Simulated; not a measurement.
# Ir(100) / 1 layer Cr(100) / Ir(100): resistance against film thickness

Aim: what a thin film of another metal adds to the resistance, first Ir(100) / 1 layer Cr(100) / Ir(100).

Method: plane-wave DFT, PBEsol, PAW files; ballistic transport by layer matching (Landauer), zero bias.

Most raw output is cut from this account.

## 1. The structure

The cell holds 9 atoms: 8 Ir and 1 Cr. Its edges and angles: a = 2.715 Å, b = 2.715 Å, c = 17.093 Å, α = 85.4°, β = 85.4°, γ = 90.0°. It derives from Ir and Cr. Regions: lead, 8 atoms (8 Ir); films, 1 atom (1 Cr). The structure is stacked along c, and the current runs across the ab planes.

As a file:

```cif
data_structure
_symmetry_space_group_name_H-M 'P 1'
_symmetry_Int_Tables_number 1
_cell_length_a 2.7149
_cell_length_b 2.7149
_cell_length_c 17.0928
_cell_angle_alpha 85.445
_cell_angle_beta 85.445
_cell_angle_gamma 90.000
_cell_volume 125.19
loop_
_atom_site_label
_atom_site_type_symbol
_atom_site_fract_x
_atom_site_fract_y
_atom_site_fract_z
_atom_site_occupancy
Ir1 Ir 0.97174 0.97174 0.05651 1
Ir2 Ir 0.41523 0.41523 0.16954 1
Ir3 Ir 0.85872 0.85872 0.28256 1
Ir4 Ir 0.30221 0.30221 0.39559 1
Cr5 Cr 0.75000 0.75000 0.50000 1
Ir6 Ir 0.19779 0.19779 0.60441 1
Ir7 Ir 0.64128 0.64128 0.71744 1
Ir8 Ir 0.08477 0.08477 0.83046 1
Ir9 Ir 0.52826 0.52826 0.94349 1
```

## 2. With 1 layer

The film is laid into the lead at the lead's in-plane lattice, and the cell closes on the lead's own image. The mesh across the current, 26×26, is finer than the density's, because channels open and close sharply across the zone. Energies from -1 to 1 eV in steps of 0.036 eV cover the slope of the Fermi function at 300 K, so the program can form a conductance.

input.yaml

```yaml
crystal:
  lattice:
    - [2.7148657757, 0.0, 0.0]
    - [0.0, 2.7148657757, 0.0]
    - [1.3574328878, 1.3574328878, 16.9846985947]
  atoms:
    - { symbol: Ir, position: [0.9717436846, 0.9717436846, 0.0565126307] }
    - { symbol: Ir, position: [0.4152310539, 0.4152310539, 0.1695378922] }
    - { symbol: Ir, position: [0.8587184231, 0.8587184231, 0.2825631537] }
    - { symbol: Ir, position: [0.3022057924, 0.3022057924, 0.3955884152] }
    - { symbol: Cr, position: [0.75, 0.75, 0.5] }
    - { symbol: Ir, position: [0.1977942076, 0.1977942076, 0.6044115848] }
    - { symbol: Ir, position: [0.6412815769, 0.6412815769, 0.7174368463] }
    - { symbol: Ir, position: [0.0847689461, 0.0847689461, 0.8304621078] }
    - { symbol: Ir, position: [0.5282563154, 0.5282563154, 0.9434873693] }
kpoints:
  mp_grid: { grid: [14, 14, 3] }
hamiltonian:
  xc: pbesol
scf:
  occupations: { method: fermi_dirac, width: 0.1 }
output:
  transmission: { leads: [[0, 1]], kmesh: [26, 26], e_range: [-1.0, 1.0], de: 0.036 }
  write_potential: true
  write_density: true
  volumetric_format: npy
  elf: true
```

Started as:

```sh
$ dft run input.yaml --threads 4 --pin off --max-ram 8192MiB --backend cpu --events-out ev --progress --plain --runs-dir out
```

The job ended after 3.4 min (4 threads of Arm Neoverse V2, shared host; peak memory 1.4 GiB; 13 min of CPU time).

This run has no spin polarisation, although Cr can carry a moment.

This step gave:

- free energy: -97741.9616 eV
- energy at zero smearing: -97741.8140 eV
- Fermi energy: 24.88 eV
- cell area: 7.370 Å²
- step of the lead's potential: 8.5 meV
- ballistic conductance of the lead: 2.00e15 S/m²
- estimated errors of the lead's conductance: 0, 5.7, 1.1 % (band edges, k-mesh, distance from neutral)
- lead conductance per cell: 1.898 G₀
- conductance of the junction: 1.11e15 S/m²
- junction conductance per cell: 1.059 G₀
- estimated errors of the junction's conductance: 0, 0.1, 6.2, 2.8, 0.7 % (energy step, band edges, k-mesh, leads' steps, distance from neutral)
- area resistance that the stack adds (contact term taken off, spin by spin): 0.3969 fΩ m²

Per spin. Table of transmission, zone mean by energy, zero at the Fermi level:

| energy (eV) | transmission, zone mean |
| --- | --- |
| -1.000 | 0.973 |
| -0.892 | 0.987 |
| -0.820 | 1.01 |
| -0.748 | 1.04 |
| -0.712 | 1.03 |
| -0.640 | 0.997 |
| -0.532 | 1.00 |
| -0.424 | 1.03 |
| -0.352 | 1.03 |
| -0.244 | 1.05 |
| -0.136 | 1.05 |
| -0.064 | 1.03 |
| 0.008 | 1.07 |
| 0.044 | 1.07 |
| 0.116 | 1.09 |
| 0.224 | 1.08 |
| 0.332 | 1.11 |
| 0.404 | 1.16 |
| 0.512 | 1.20 |
| 0.548 | 1.20 |
| 0.620 | 1.18 |
| 0.692 | 1.20 |
| 0.764 | 1.23 |
| 0.800 | 1.20 |
| 0.872 | 1.17 |
| 0.980 | 1.01 |

Per spin. Table of open channels, zone mean, lead by energy, zero at the Fermi level:

| energy (eV) | open channels, zone mean, lead |
| --- | --- |
| -1.000 | 1.85 |
| -0.892 | 1.84 |
| -0.820 | 1.77 |
| -0.712 | 1.75 |
| -0.640 | 1.73 |
| -0.532 | 1.78 |
| -0.424 | 1.87 |
| -0.352 | 1.88 |
| -0.244 | 1.90 |
| -0.136 | 1.79 |
| -0.064 | 1.83 |
| 0.008 | 1.89 |
| 0.044 | 1.95 |
| 0.116 | 2.02 |
| 0.224 | 2.05 |
| 0.332 | 2.17 |
| 0.404 | 2.25 |
| 0.512 | 2.24 |
| 0.620 | 2.30 |
| 0.692 | 2.34 |
| 0.800 | 2.32 |
| 0.872 | 2.30 |
| 0.980 | 1.87 |

Transmission over k1 and k2. At 0.0080 eV from the Fermi level.

Ten even steps from '_' (0.00) to '@' (3.25):
```
@@@@**::::..__::::========--========::::__..::::**@@
@@****--__::::..------====--====------..::::__--****
::::--::::----------------------------------::::--::
::::__::____________..::::--::::..____________::__::
....::--________..--==++++++++++==--..________--::..
____::--____....::--==============--::....____--::__
__::..--____..--==------------------==--..____--..::
==::----__..::==--::..............::--==::..__----::
====----__------::::::--======--::::::------__----==
====----..====--..::==**++==++**==::..--====..----==
======--::++==--..--****++++++****--..--==++::--====
--====--::++==--..==++++**##**++++==..--==++::--====
----------++==--..====++######++====..--==++--------
--====--::++==--..==++++**##**++++==..--==++::--====
======--::++==--..--****++++++****--..--==++::--====
====----..====--..::==**++==++**==::..--====..----==
====----__------::::::--======--::::::------__----==
==::----__..::==--::..............::--==::..__----::
__::..--____..--==------------------==--..____--..::
____::--____....::--==============--::....____--::__
....::--________..--==++++++++++==--..________--::..
::::__::____________..::::--::::..____________::__::
::::--::::----------------------------------::::--::
@@****--__::::..------====--====------..::::__--****
@@@@**::::..__::::========--========::::__..::::**@@
@@@@@@::::..____========------========____..::::@@@@
```
Columns: k1 (b1) from -0.5 to 0.462; rows upwards: k2 (b2) from -0.5 to 0.462.

Open channels over k1 and k2. At 0.0080 eV from the Fermi level.

Values, 12 rows by 16 columns, each cell a mean:
```
3.67 2.88 1.67 1.04 1.01 1.30 1.87 2.00 2.00 1.99 1.67 1.18 0.87 1.30 2.08 3.21
1.94 1.48 1.14 1.71 1.78 1.57 1.24 1.54 2.39 1.48 1.15 1.82 1.77 1.41 1.28 1.67
0.59 1.20 1.92 1.21 1.72 2.00 2.00 2.00 2.00 2.00 2.00 1.91 1.64 1.00 2.23 0.72
1.45 1.28 1.64 1.78 2.00 2.00 2.00 2.19 2.31 2.07 2.00 2.00 1.98 1.41 1.85 1.19
2.00 1.81 1.18 1.92 2.00 2.00 2.43 2.94 3.00 2.81 2.18 2.00 2.00 1.54 1.43 1.94
2.00 2.00 2.21 2.03 2.00 2.43 2.99 3.57 3.92 3.21 2.96 2.07 2.00 2.18 2.06 2.00
2.00 1.99 1.43 1.92 2.00 2.21 2.87 3.28 3.46 3.09 2.67 2.04 2.00 1.54 1.80 2.00
1.94 1.48 1.14 1.92 2.00 2.00 2.09 2.67 2.85 2.43 2.00 2.00 2.00 1.54 1.28 1.67
0.67 1.25 1.92 1.50 2.00 2.00 2.00 2.00 2.00 2.00 2.00 2.00 1.95 1.17 2.23 0.86
1.36 1.23 1.64 1.07 1.27 1.69 1.69 1.69 2.26 1.69 1.69 1.55 1.21 1.00 1.85 1.05
2.62 2.14 1.18 1.85 1.92 1.50 1.43 1.85 2.13 1.78 1.18 1.85 1.92 1.50 1.52 2.33
3.97 3.34 1.96 1.07 0.47 1.67 1.99 2.00 2.00 2.00 1.96 1.21 0.33 1.67 2.33 3.75
```
Columns: k1 (b1) from -0.5 to 0.462; rows upwards: k2 (b2) from -0.5 to 0.462.

Valence density in the ca plane at fractional y = 0.085, with atoms of Ir within 0.2 Å of it. It is the smooth field of the valence electrons, not physical close to the nuclei.

Ten even steps from '0' (0.2 e/Å³) to '9' (8.7 e/Å³), each cell a mean:
```
15872000000243000000000000110000000265200000
02431000000242000000000000000000000011000000
00110000000111000000000000000000000000000000
00000000000000000110000000000000000000000000
00000001100000002431000002431000000011000000
01110000000000002441000004873000000365100000
03531000000000001321000004883000001698300000
15972000000121000000000002552000001699400000
```
Columns run along c (17.1 Å), rows up along a (2.7 Å). Atoms in or near the plane, at fractional coordinates: Ir at (0.83, 0.08).

ELF in the ca plane at fractional y = 0.085, with atoms of Ir within 0.2 Å of it. It is the smooth field of the valence electrons, not physical close to the nuclei.

Ten even steps from '0' (0.15) to '9' (0.66), each cell a mean:
```
49996211123697322233100143442222222699621112
26984321223687322233100033322323232254222222
22442322233465332233100034333323333233233323
33323223323222333554300243332333333233333332
32323224322222226874421336984222222354233323
23532323323222226984332348997211123798422223
37984322233333334874422348998310015978831012
59996221233575332444310346996210125968931002
```
Columns run along c (17.1 Å), rows up along a (2.7 Å). Atoms in or near the plane, at fractional coordinates: Ir at (0.83, 0.08).

Electrostatic potential energy in the ca plane at fractional y = 0.085, with atoms of Ir within 0.2 Å of it. With pseudopotentials it is smooth inside the atoms' cores, unlike the true potential.

Ten even steps from '0' (-41 eV) to '9' (27 eV), each cell a mean:
```
61004899997323799999988998667999998311489999
84226999998423799999987999999999999755799999
98678998898756899899988999999999999988999999
99999987789988987568999998778999999999999999
99999986689999984237999984236999999756899999
87678987789999984126999972003899997312599999
73136999899878986347999972003899996100389999
61004899998545898778999984114899996100289999
```
Columns run along c (17.1 Å; values clipped at the 3rd and 97th percentile), rows up along a (2.7 Å). Atoms in or near the plane, at fractional coordinates: Ir at (0.83, 0.08).

The lead's potential steps by 8.5 meV from period to period, small in itself. The program estimates the junction's conductance to 6.2 % from the k-mesh, 0.7 % from the leads' distance from neutral and 2.8 % from their steps.

By hand: 1/G − 1/G_lead = 1/1.114 − 1/1.995 = 0.397 fΩ m² with G in 10¹⁵ S/m².

## 3. With 3 layers, k-mesh 14×14×2, film layers 3

The stack now holds 3 film layers; the k-mesh follows the cell, and the energies span -0.27 to 0.27 eV.

System of this step: Ir(100) / 3 layers Cr(100) / Ir(100). The cell holds 11 atoms: 8 Ir and 3 Cr. Cell: a = 2.715 Å, b = 2.715 Å, c = 20.330 Å, α = 86.2°, β = 86.2°, γ = 90.0°. It derives from Ir and Cr. Regions: lead, 8 atoms (8 Ir); films, 3 atoms (3 Cr). The structure is stacked along c, and the current runs across the ab planes.

input.yaml

```yaml
crystal:
  lattice:
    - [2.7148657757, 0.0, 0.0]
    - [0.0, 2.7148657757, 0.0]
    - [1.3574328878, 1.3574328878, 20.2388957842]
  atoms:
    - { symbol: Ir, position: [0.9762869968, 0.9762869968, 0.0474260064] }
    - { symbol: Ir, position: [0.4288609905, 0.4288609905, 0.1422780191] }
    - { symbol: Ir, position: [0.8814349841, 0.8814349841, 0.2371300318] }
    - { symbol: Ir, position: [0.3340089778, 0.3340089778, 0.3319820445] }
    - { symbol: Cr, position: [0.7901973164, 0.7901973164, 0.4196053672] }
    - { symbol: Cr, position: [0.25, 0.25, 0.5] }
    - { symbol: Cr, position: [0.7098026836, 0.7098026836, 0.5803946328] }
    - { symbol: Ir, position: [0.1659910222, 0.1659910222, 0.6680179555] }
    - { symbol: Ir, position: [0.6185650159, 0.6185650159, 0.7628699682] }
    - { symbol: Ir, position: [0.0711390095, 0.0711390095, 0.8577219809] }
    - { symbol: Ir, position: [0.5237130032, 0.5237130032, 0.9525739936] }
kpoints:
  mp_grid: { grid: [14, 14, 2] }
hamiltonian:
  xc: pbesol
scf:
  occupations: { method: fermi_dirac, width: 0.1 }
output:
  transmission:
    leads: [[0, 1]]
    kmesh: [26, 26]
    e_range: [-0.27, 0.27]
    de: 0.036
  write_potential: true
  write_density: true
  volumetric_format: npy
```

The job ended after 1.8 min (4 threads; peak memory 1.5 GiB; 6.4 min of CPU time).

This step gave:

* free energy: -104439.5748 eV
* energy at zero smearing: -104439.3584 eV
* Fermi energy: 23.84 eV
* step of the lead's potential: 8.6 meV
* ballistic conductance of the lead: 1.99e15 S/m²
* estimated errors of the lead's conductance: 0, 5.7, 1.2 % (band edges, k-mesh, distance from neutral)
* lead conductance per cell: 1.897 G₀
* conductance of the junction: 6.90e14 S/m²
* junction conductance per cell: 0.6560 G₀
* estimated errors of the junction's conductance: 0.4, 0.1, 5.7, 6.4, 0.8 % (energy step, band edges, k-mesh, leads' steps, distance from neutral)
* area resistance that the stack adds (contact term taken off, spin by spin): 0.9488 fΩ m²

Per spin. The transmission, zone mean by energy, zero at the Fermi level:

| energy (eV) | transmission, zone mean |
| --- | --- |
| -0.270 | 0.682 |
| -0.234 | 0.688 |
| -0.198 | 0.662 |
| -0.162 | 0.658 |
| -0.126 | 0.678 |
| -0.090 | 0.682 |
| -0.054 | 0.645 |
| -0.018 | 0.651 |
| 0.018 | 0.652 |
| 0.054 | 0.657 |
| 0.090 | 0.688 |
| 0.126 | 0.710 |
| 0.162 | 0.736 |
| 0.198 | 0.745 |
| 0.234 | 0.756 |
| 0.270 | 0.771 |

The conductance of the junction is 6.9e14 S/m², 38 % under the 1.1e15 S/m² of the last finished run.

## 4. With 5 layers, k-mesh 14×14×2, film layers 5

The stack now holds 5 film layers; the k-mesh follows the cell, and the energies span -0.27 to 0.27 eV.

System of this step: Ir(100) / 5 layers Cr(100) / Ir(100). The cell holds 13 atoms: 8 Ir and 5 Cr. Cell: a = 2.715 Å, b = 2.715 Å, c = 23.571 Å, α = 86.7°, β = 86.7°, γ = 90.0°. It derives from Ir and Cr. Regions: lead, 8 atoms (8 Ir); films, 5 atoms (5 Cr). The structure is stacked along c, and the current runs across the ab planes.

input.yaml, the sections that differ from step 3:

```yaml
crystal:
  lattice:
    - [2.7148657757, 0.0, 0.0]
    - [0.0, 2.7148657757, 0.0]
    - [1.3574328878, 1.3574328878, 23.4930929736]
  atoms:
    - { symbol: Ir, position: [0.9795716554, 0.9795716554, 0.0408566893] }
    - { symbol: Ir, position: [0.4387149661, 0.4387149661, 0.1225700679] }
    - { symbol: Ir, position: [0.8978582768, 0.8978582768, 0.2042834464] }
    - { symbol: Ir, position: [0.3570015875, 0.3570015875, 0.285996825] }
    - { symbol: Cr, position: [0.8192585943, 0.8192585943, 0.3614828114] }
    - { symbol: Cr, position: [0.2846292971, 0.2846292971, 0.4307414057] }
    - { symbol: Cr, position: [0.75, 0.75, 0.5] }
    - { symbol: Cr, position: [0.2153707029, 0.2153707029, 0.5692585943] }
    - { symbol: Cr, position: [0.6807414057, 0.6807414057, 0.6385171886] }
    - { symbol: Ir, position: [0.1429984125, 0.1429984125, 0.714003175] }
    - { symbol: Ir, position: [0.6021417232, 0.6021417232, 0.7957165536] }
    - { symbol: Ir, position: [0.0612850339, 0.0612850339, 0.8774299321] }
    - { symbol: Ir, position: [0.5204283446, 0.5204283446, 0.9591433107] }
# kpoints, hamiltonian, scf, output: as in step 3
```

Elapsed: 2.2 min, on 4 threads; peak memory 1.9 GiB; 8.1 min of CPU time.

This step gave:

```yaml
free_energy: -111137.4848 eV
energy_at_zero_smearing: -111137.2268 eV
fermi_energy: 23.09 eV
estimated_errors_of_the_lead_s_conductance: 0, 5.6, 1.2 % (band edges, k-mesh, distance from neutral)
conductance_of_the_junction: 5.71e14 S/m²
junction_conductance_per_cell: 0.5436 G₀
estimated_errors_of_the_junction_s_conductance: 0.1, 0, 5.8, 8.5, 2.7 % (energy step, band edges, k-mesh, leads' steps, distance from neutral)
area_resistance_that_the_stack_adds_contact_term_taken_off_spin_by_spin: 1.249 fΩ m²
```

Per spin. Table of transmission, zone mean by energy, zero at the Fermi level:

| energy (eV) | transmission, zone mean |
| --- | --- |
| -0.270 | 0.511 |
| -0.234 | 0.486 |
| -0.198 | 0.461 |
| -0.162 | 0.479 |
| -0.126 | 0.489 |
| -0.090 | 0.504 |
| -0.054 | 0.513 |
| -0.018 | 0.534 |
| 0.018 | 0.550 |
| 0.054 | 0.572 |
| 0.090 | 0.617 |
| 0.126 | 0.617 |
| 0.162 | 0.631 |
| 0.198 | 0.651 |
| 0.234 | 0.616 |
| 0.270 | 0.620 |

The conductance of the junction is 5.7e14 S/m², 17 % under the 6.9e14 S/m² of the last finished run.

## 5. With 7 layers, k-mesh 14×14×1, film layers 7

The stack now holds 7 film layers; the k-mesh follows the cell, and the energies span -0.27 to 0.27 eV.

System of this step: Ir(100) / 7 layers Cr(100) / Ir(100). The cell holds 15 atoms: 8 Ir and 7 Cr. Cell: a = 2.715 Å, b = 2.715 Å, c = 26.816 Å, α = 87.1°, β = 87.1°, γ = 90.0°. It derives from Ir and Cr. Regions: lead, 8 atoms (8 Ir); films, 7 atoms (7 Cr). The structure is stacked along c, and the current runs across the ab planes.

input.yaml

```yaml
crystal:
  lattice:
    - [2.7148657757, 0.0, 0.0]
    - [0.0, 2.7148657757, 0.0]
    - [1.3574328878, 1.3574328878, 26.747290163]
  atoms:
    - { symbol: Ir, position: [0.9820570608, 0.9820570608, 0.0358858783] }
    - { symbol: Ir, position: [0.4461711825, 0.4461711825, 0.1076576349] }
    - { symbol: Ir, position: [0.9102853042, 0.9102853042, 0.1794293916] }
    - { symbol: Ir, position: [0.3743994259, 0.3743994259, 0.2512011482] }
    - { symbol: Cr, position: [0.8412484172, 0.8412484172, 0.3175031656] }
    - { symbol: Cr, position: [0.3108322781, 0.3108322781, 0.3783354437] }
    - { symbol: Cr, position: [0.7804161391, 0.7804161391, 0.4391677219] }
    - { symbol: Cr, position: [0.25, 0.25, 0.5] }
    - { symbol: Cr, position: [0.7195838609, 0.7195838609, 0.5608322781] }
    - { symbol: Cr, position: [0.1891677219, 0.1891677219, 0.6216645563] }
    - { symbol: Cr, position: [0.6587515828, 0.6587515828, 0.6824968344] }
    - { symbol: Ir, position: [0.1256005741, 0.1256005741, 0.7487988518] }
    - { symbol: Ir, position: [0.5897146958, 0.5897146958, 0.8205706084] }
    - { symbol: Ir, position: [0.0538288175, 0.0538288175, 0.8923423651] }
    - { symbol: Ir, position: [0.5179429392, 0.5179429392, 0.9641141217] }
kpoints:
  mp_grid: { grid: [14, 14, 1] }
hamiltonian:
  xc: pbesol
scf:
  occupations: { method: fermi_dirac, width: 0.1 }
output:
  transmission:
    leads: [[0, 1]]
    kmesh: [26, 26]
    e_range: [-0.27, 0.27]
    de: 0.036
  write_potential: true
  write_density: true
  volumetric_format: npy
```

The job ended after 2.6 min (4 threads; peak memory 1.5 GiB).

This step gave:

```
free energy                                                                : -117835.4071 eV
energy at zero smearing                                                    : -117835.1105 eV
Fermi energy                                                               : 22.52 eV
step of the lead's potential                                               : 8.7 meV
conductance of the junction                                                : 4.77e14 S/m²
junction conductance per cell                                              : 0.4542 G₀
estimated errors of the junction's conductance                             : 0, 0, 8.6, 10.2, 1.4 % (energy step, band edges, k-mesh, leads' steps, distance from neutral)
area resistance that the stack adds (contact term taken off, spin by spin) : 1.593 fΩ m²
```

Per spin. Transmission, zone mean against energy, zero at the Fermi level:

| energy (eV) | transmission, zone mean |
| --- | --- |
| -0.270 | 0.443 |
| -0.234 | 0.447 |
| -0.198 | 0.447 |
| -0.162 | 0.462 |
| -0.126 | 0.472 |
| -0.090 | 0.469 |
| -0.054 | 0.434 |
| -0.018 | 0.457 |
| 0.018 | 0.436 |
| 0.054 | 0.460 |
| 0.090 | 0.485 |
| 0.126 | 0.514 |
| 0.162 | 0.545 |
| 0.198 | 0.569 |
| 0.234 | 0.558 |
| 0.270 | 0.560 |

The conductance of the junction is 4.8e14 S/m², 16 % under the 5.7e14 S/m² of the last finished run.

(Continued in part 2 of 2.)

[Logs are printed without paths, hosts, clocks, repeated set-up lines and the standing remarks that a program may print on its own settings, such as how far it seeks lower states.]

[Hosts, paths, dates, database ids (printed as entryN), source tags and the programs' standing remarks are cut or masked in the printed files.]
